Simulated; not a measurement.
input.yaml

```yaml
crystal:
  lattice:
    - [2.4392545083, 0.0, 0.0]
    - [-1.2196272541, 2.1124563705, 0.0]
    - [0.0, 0.0, 4.0893684541]
  atoms:
    - { symbol: Ni, position: [0.3333333333, 0.6666666667, 0.25], spin: 0.762 }
    - { symbol: Ni, position: [0.6666666667, 0.3333333333, 0.75], spin: 0.762 }
hamiltonian:
  xc: r2scan
  pseudopotentials:
    kind: paw
    paw:
      Ni: "pseudopotentials/Ni.paw"
basis:
  ecutwfc: 500
  fft_grid_basis: typed
kpoints:
  mp_grid: { grid: [17, 17, 9], shift: [0, 0, 0] }
magnetization:
  spin_polarized: true
scf:
  occupations: { method: fermi_dirac, width: 0.05 }
  lower_state_search: "off"
output:
  stress: true
```

Output

```
Engine: dft, x86_64-unknown-linux-gnu
Pseudopotentials: kind: paw
Pseudopotential: Ni, paw, valence charge 18, recommended cutoff 500 eV (meta_gga) 
Functional definition: r2SCAN
  parameter k0 = 0.174
  parameter k1 = 0.065
  parameter a1 = 4.9479
  exchange = r2scan_x(k0 = k0, k1 = k1, a1 = a1)
  correlation = r2scan_c
Crystal: 2 atoms, lattice volume = 21.072 Å³
Basis set: ecut = 500 eV, 549 PW (Γ), exchange–correlation on 72×72×120 points (64 copies of the dense FFT grid, shifted against one another)
Bands: 23, of which v1, the nominal top of the filled ones, is band 18 counted from 1 (17 counted from 0)
Symmetry: 24 space group operations
Space group: P63/mmc (ITA 194), of the structure as read, at distance tolerance 2.8e-5 Å
Magnetic group: BNS 194.263 (UNI 1493), of the structure as read, at distance tolerance 2.8e-5 Å
k-points: 165 of 2601
Non-local potential: Ni, projectors of the file, l = 0: 3, l = 1: 2, l = 2: 3, l = 3: 1
PAW form: soft (Blöchl's): semilocal exchange-correlation on the pseudo side does not see the compensation charge
PAW frozen core: Ni, regenerated for the run's functional (the file was generated under x = pbe(κ = 0.804, μ = 0.2195149727645171), c = pbe(β = 0.06672455060314922))
PAW one-centre angular grid: Ni, 590 points (default); XC on 160 Gauss nodes
Initial density: superposition of atomic densities (chi_scale 0.1, normalization cell)
Starting moments: Σ|m| = 1.524 μB on 2 of 2 sites
Initial wavefunctions: pseudopotential atomic-orbital guess
Functional: x = r2scan, c = r2scan; τ floored in thin density (d = 2e-4 eV/Å³)
iter 1 solved again at ethr=5.29e-4 eV; its pass at ethr=3.10e-3 eV (dr2=1.90e-1 eV) is discarded
SCF iter   1: F=-11690.396703 eV  HF=-11690.230589 eV  |F-HF|=1.66e-1  |Δ(HF+E_count)|=         —  Δρ=3.39e-2 (↑3.39e-2 ↓1.27e-2)  dr2=1.90e-1  dr2_τ=1.46e-2  dr2_m=3.59e-2  M=1.359 μB ∫|m|=1.435 μB  β_m=0.30  ethr=5.29e-4  ⟨swp⟩=1.1  Hψ=42271  notcnv=0
SCF iter   2: F=-11690.453820 eV  HF=-11690.420556 eV  |F-HF|=3.33e-2  |Δ(HF+E_count)|=   1.90e-1  Δρ=2.47e-2 (↑2.47e-2 ↓8.23e-3)  dr2=8.71e-2  dr2_τ=7.95e-4  dr2_m=2.66e-2  M=1.357 μB ∫|m|=1.469 μB  β_m=1.00  ethr=5.27e-4  ⟨swp⟩=3.8  Hψ=16473  notcnv=0  κ⁻¹=1.0e0(r=1)
SCF iter   3: F=-11690.479026 eV  HF=-11690.454410 eV  |F-HF|=2.46e-2  |Δ(HF+E_count)|=   3.39e-2  Δρ=9.17e-3 (↑4.39e-3 ↓9.17e-3)  dr2=2.70e-3  dr2_τ=2.77e-4  dr2_m=7.60e-3  M=1.355 μB ∫|m|=1.566 μB  β_m=1.00  ethr=2.42e-4  ⟨swp⟩=3.1  Hψ=16468  notcnv=0  κ⁻¹=1.6e-3(r=2)
SCF iter   4: F=-11690.479873 eV  HF=-11690.455673 eV  |F-HF|=2.42e-2  |Δ(HF+E_count)|=   1.26e-3  Δρ=8.10e-3 (↑8.10e-3 ↓5.22e-3)  dr2=1.91e-2  dr2_τ=3.17e-5  dr2_m=7.41e-4  M=1.348 μB ∫|m|=1.595 μB  β_m=1.00  ethr=7.50e-6  ⟨swp⟩=3.0  Hψ=21173  notcnv=0  defer=10  κ⁻¹=1.3e-3(r=3)
...
SCF iter  17: F=-11690.499757 eV  HF=-11690.499347 eV  |F-HF|=4.10e-4  |Δ(HF+E_count)|=   7.34e-4  Δρ=6.08e-4 (↑2.97e-4 ↓6.08e-4)  dr2=2.05e-5  dr2_τ=3.14e-7  dr2_m=5.86e-6  M=1.382 μB ∫|m|=1.702 μB  β_m=1.20  ethr=2.75e-7  ⟨swp⟩=2.0  Hψ=13421  notcnv=0  defer=16  κ⁻¹=2.4e-2(r=4)
SCF iter  18: F=-11690.500136 eV  HF=-11690.499833 eV  |F-HF|=3.03e-4  |Δ(HF+E_count)|=   4.86e-4  Δρ=2.19e-4 (↑3.37e-5 ↓2.19e-4)  dr2=2.83e-6  dr2_τ=5.62e-8  dr2_m=2.18e-6  M=1.382 μB ∫|m|=1.704 μB  β_m=1.20  ethr=5.68e-8  ⟨swp⟩=2.1  Hψ=13857  notcnv=0  defer=16  κ⁻¹=7.3e-4(r=5)
SCF iter  19: F=-11690.500266 eV  HF=-11690.500062 eV  |F-HF|=2.04e-4  |Δ(HF+E_count)|=   2.29e-4  Δρ=1.95e-4 (↑2.90e-5 ↓1.95e-4)  dr2=1.70e-6  dr2_τ=4.69e-8  dr2_m=2.10e-6  M=1.381 μB ∫|m|=1.705 μB  β_m=1.20  ethr=7.87e-9  ⟨swp⟩=2.3  Hψ=13648  notcnv=0  defer=16  κ⁻¹=1.3e-4(r=6)
SCF iter  20: F=-11690.500472 eV  HF=-11690.500424 eV  |F-HF|=4.78e-5  |Δ(HF+E_count)|=   3.62e-4  Δρ=7.41e-5 (↑2.72e-5 ↓7.41e-5)  dr2=3.16e-7  dr2_τ=8.36e-9  dr2_m=4.50e-7  M=1.380 μB ∫|m|=1.705 μB  β_m=1.20  ethr=4.72e-9  ⟨swp⟩=3.2  Hψ=16857  notcnv=0  defer=17  κ⁻¹=1.0e-4(r=7)
SCF iter  21: F=-11690.500490 eV  HF=-11690.500467 eV  |F-HF|=2.33e-5  |Δ(HF+E_count)|=   4.28e-5  Δρ=6.40e-5 (↑2.36e-5 ↓6.40e-5)  dr2=2.41e-7  dr2_τ=1.70e-9  dr2_m=3.40e-7  M=1.380 μB ∫|m|=1.704 μB  β_m=1.20  ethr=8.78e-10  ⟨swp⟩=2.8  Hψ=15572  notcnv=0  defer=21  κ⁻¹=1.2e-5(r=8)
SCF iter  22: F=-11690.500499 eV  HF=-11690.500494 eV  |F-HF|=4.94e-6  |Δ(HF+E_count)|=   2.77e-5  Δρ=5.73e-5 (↑1.87e-5 ↓5.73e-5)  dr2=1.18e-7  dr2_τ=1.62e-9  dr2_m=2.48e-7  M=1.379 μB ∫|m|=1.703 μB  β_m=1.20  ethr=6.70e-10  ⟨swp⟩=3.1  Hψ=15974  notcnv=0  defer=21  κ⁻¹=9.0e-6(r=8)
SCF iter  23: F=-11690.500502 eV  HF=-11690.500501 eV  |F-HF|=7.19e-7  |Δ(HF+E_count)|=   6.98e-6  Δρ=1.27e-5 (↑8.04e-6 ↓1.27e-5)  dr2=3.44e-9  dr2_τ=5.25e-11  dr2_m=1.97e-8  M=1.379 μB ∫|m|=1.703 μB  β_m=1.20  ethr=2.78e-10  ⟨swp⟩=5.9  Hψ=35389  notcnv=0  κ⁻¹=1.6e-5(r=8)
SCF iter  24: F=-11690.500502 eV  HF=-11690.500502 eV  |F-HF|=3.24e-7  |Δ(HF+E_count)|=   4.77e-7  Δρ=1.28e-5 (↑6.49e-6 ↓1.28e-5)  dr2=4.38e-9  dr2_τ=5.49e-11  dr2_m=1.59e-8  M=1.379 μB ∫|m|=1.703 μB  β_m=1.20  ethr=9.55e-12  ⟨swp⟩=4.8  Hψ=28332  notcnv=0  κ⁻¹=1.2e-6(r=8)
SCF iter  25: F=-11690.500502 eV  HF=-11690.500502 eV  |F-HF|=6.51e-8  |Δ(HF+E_count)|=   2.41e-7  Δρ=8.76e-6 (↑6.59e-7 ↓8.76e-6)  dr2=2.39e-9  dr2_τ=5.54e-11  dr2_m=3.78e-9  M=1.378 μB ∫|m|=1.702 μB  ethr=9.55e-12  ⟨swp⟩=5.0  Hψ=30403  notcnv=0
SCF 1 converged in 25 iterations: F = -11690.500502 eV  dr2 = 2.39e-9
this state was not tested for a lower state beside it, because the mixer in use, unlike msr1, does not test its closes by its own steps (another_mixer; see scf.mixing.algorithm and scf.lower_state_search)
SCF converged after 25 iterations
Magnetization: 1.3785 μB (18.6892 up, 17.3108 down)
Absolute magnetization: 1.7044 μB (∫|ρ↑−ρ↓|, with the PAW one-centre terms)
Spin contamination: 0.0372 ħ² per cell (⟨S²⟩ above its minimum at these occupations)
Per-site moments (μB) at R_I (Å): [(0.7558306846987101, 1.0061924846776746), (0.7558306846987098, 1.0061924846776746)]
Free energy (F): -11690.500502 eV
Harris-Foulkes:  -11690.500502 eV  (|F-HF|=6.51e-8)
Internal energy: -11690.476551 eV  (E = F + TS)
E sigma→0 (E₀):  -11690.488527 eV
Entropy (-TS):   -0.023951 eV (-11.975 meV/atom)
Fermi energy:    18.815700 eV
--- Per-component energies (eV) ---
  E_band       = -595.605966
  E_kinetic    = 564.851352
  E_local      = -6783.648507  (includes V_loc(G=0)·N_el)
  E_nonlocal   = 1281.126003
  E_hartree    = 2840.167413
  E_xc         = -157.818117
  E_vxc        = -234.318635  (∫ρ·V_xc dr)
  E_paw        = -3288.582302  (= ΣΔE_a)
  E_vpaw       = -1121.331441  (= ΣTr[D̂ρ^β])
  E_aug_tail   = 0.000479  (compensation charges beyond the density's cutoff)
  E_vtau       = 17.379381  (kinetic-family band-sum trace: ∫τ·v_τ [+ j·A + Jᵃ·Aᵃ] dr)
  E_ewald      = -6145.972733
  E_core_change = -0.600137  (= ΣΔE_core)
  E_smearing   = -0.023951  (= −TS)
  E_closure    = -0.000000  (closes the sum)
  Σ components = -11690.500502   (vs F -11690.500502, Δ=0.00e0)
--- Stress (GPa, compression-positive) ---
        0.580592      -0.000000      -0.000000
       -0.000000       0.580592      -0.000000
       -0.000000      -0.000000      -1.056585
  P = ⅓ Tr σ = 0.0349 GPa (0.349 kbar)
```

Launched by

```sh
dft run input.yaml --threads 1 --pin off --max-ram 3584MiB --backend cpu --events-out ev --progress --plain --runs-dir out
```

On 1 thread of Intel(R) Xeon(R) Platinum 8259CL CPU @ 2.50GHz (Skylake/Cascade Lake) (shared host) this took about 58 s of wall time and 58 s of CPU time.
